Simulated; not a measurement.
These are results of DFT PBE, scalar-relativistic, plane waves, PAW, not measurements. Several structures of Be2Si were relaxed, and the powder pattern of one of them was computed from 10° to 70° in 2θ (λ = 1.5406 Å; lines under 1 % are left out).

Cu Kα1 powder pattern (kinematic, no thermal factors).
| 2θ (°) | relative intensity |
| --- | --- |
| 26.66 | 44 |
| 32.68 | 17 |
| 35.46 | 59 |
| 39.87 | 100 |
| 48.98 | 38 |
| 52.11 | 32 |
| 59.48 | 9 |
| 62.88 | 10 |
| 63.19 | 7 |
| 64.62 | 19 |
| 65.24 | 13 |
| 68.47 | 3 |

Task: Which structure gives it?
A. Space group P4/mmm (No. 123), tetragonal, a = 2.386 Å, c = 6.776 Å. Be has 1 Be at 2.12 Å, 1 Si at 2.33 Å and 4 Be at 2.39 Å; Si has 2 Be at 2.33 Å and 4 Si at 2.39 Å.
B. Space group C2/m (No. 12), monoclinic, a = 6.501 Å, b = 3.785 Å, c = 6.332 Å, β = 110.6°. Be on its first site is surrounded by 4 Si at 2.29–2.32 Å, 1 Be at 2.31 Å, 3 Be at 2.56–2.63 Å and 2 Be at 2.90 Å; Be on its second site is surrounded by 4 Si at 2.28–2.32 Å and 5 Be at 2.46–2.63 Å; Si has 8 Be at 2.28–2.32 Å.
C. Space group I4_1/amd (No. 141), tetragonal, a = 3.507 Å, c = 10.953 Å. Around Be lie 3 Be at 1.90–2.01 Å, 2 Si at 2.47 Å and 4 Si at 2.68 Å; around Si lie 4 Be at 2.47 Å and 8 Be at 2.68 Å.

Result: C. Its strongest line, at 2θ = 39.87°, has d = λ/(2 sin θ) = 2.259 Å and is the (1 1 2) reflection of the conventional I4_1/amd cell with a = 3.507 Å, c = 10.953 Å. The others have their strongest lines at 13.1° (A); 29.0° (B).

The cells needn't be stable.
